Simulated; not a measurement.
**Quantum confinement in hydrogen-ended wires of Ge**

Calculated with an electronic-structure code (density functional theory, PAW, plane waves); no spin–orbit coupling unless a column names it. Atoms relaxed with PBEsol in boxes with about 10 Å of vacuum, surfaces ended by hydrogen without reconstruction; other functionals are single points on them.

```csv
formula,radius as cut (Å),PBEsol gap (eV),HSE06 gap (eV)
Ge6H8,4.2,2.29,3.04
Ge15H12,5.4,1.64,2.33
Ge15H12,4.8,1.64,2.33
Ge17H12,6.6,1.47,2.15
Ge17H12,6.0,1.46,2.15
```

**Question.** Estimate the row for Ge16H12.

**Answer.** The run gave: formula Ge16H12; radius as cut (Å) 5.4; PBEsol gap (eV) 1.57; HSE06 gap (eV) 2.25.

**Question.** How does the HSE06 gap change from the smallest to the largest?

**Answer.** From 3.04 eV at 6 core atoms to 2.15 eV at 17: confinement raises the gap as the crystal shrinks. These are gaps between one-electron levels; optical gaps lie lower by the binding of electron and hole.

Timing: 12 timed runs behind this (inputs of 14 to 29 atoms) took 3.6 s to 5.5 min of wall time each (median 27 s), on 7 to 8 threads of Arm Neoverse V2, plus one NVIDIA GB200 GPU for 10 of the runs. The hosts were shared, and the program was a development build.
